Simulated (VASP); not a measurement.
Crystal: GeSe.

```
Ge Se
1.0
     3.46961    0.00000    0.00000
     0.00000    3.46961    0.00000
     0.00000    0.00000    3.46961
Ge Se
1 1
Direct
  0.00000 0.00000 0.00000
  0.50000 0.50000 0.50000
```

The cell was built by a generator and needn't be a form met in nature.

Base run:

```yaml
Program: VASP 6.6.1
Functional: PBEsol
Potentials_or_basis: VASP PAW PBE potentials, release 64 (Ge_d, Se)
Cutoff: 520 eV
k_mesh: 6 × 6 × 6
Occupations: fermi-dirac, width 0.02 eV
Spin: no spin polarisation
```

Its results: band gap on the k mesh none (metal or under the smearing width); pressure -2.9 GPa.

Task: The run is repeated on the same cell with these changes: further incar settings from ALGO = Normal; EDIFF = 1e-06; NBANDS = 17 to ALGO = Fast; EDIFF = 1e-07; NBANDS = 17; dispersion from none to D3(BJ). What comes out?

Result: Band gap on the k mesh none (metal or under the smearing width); pressure -0.7 GPa.

Caveats: the PAW data sets were made with another functional, which shifts forces and pressure a little; pairwise dispersion overbinds metals, which lowers pressure and volume (some runs).

Wall-clock times with 2 atoms in the input: PBEsol single point, 6 s; PBEsol+D3(BJ) single point, 7.7 s. They ran on one MPI rank of Intel Xeon 6975P-C (Granite Rapids). Launch command: `mpirun -np 1 vasp_std > vasp.out`. The times give a sense of scale, and aren't a controlled comparison. The hosts were shared with other jobs, which can slow a run.
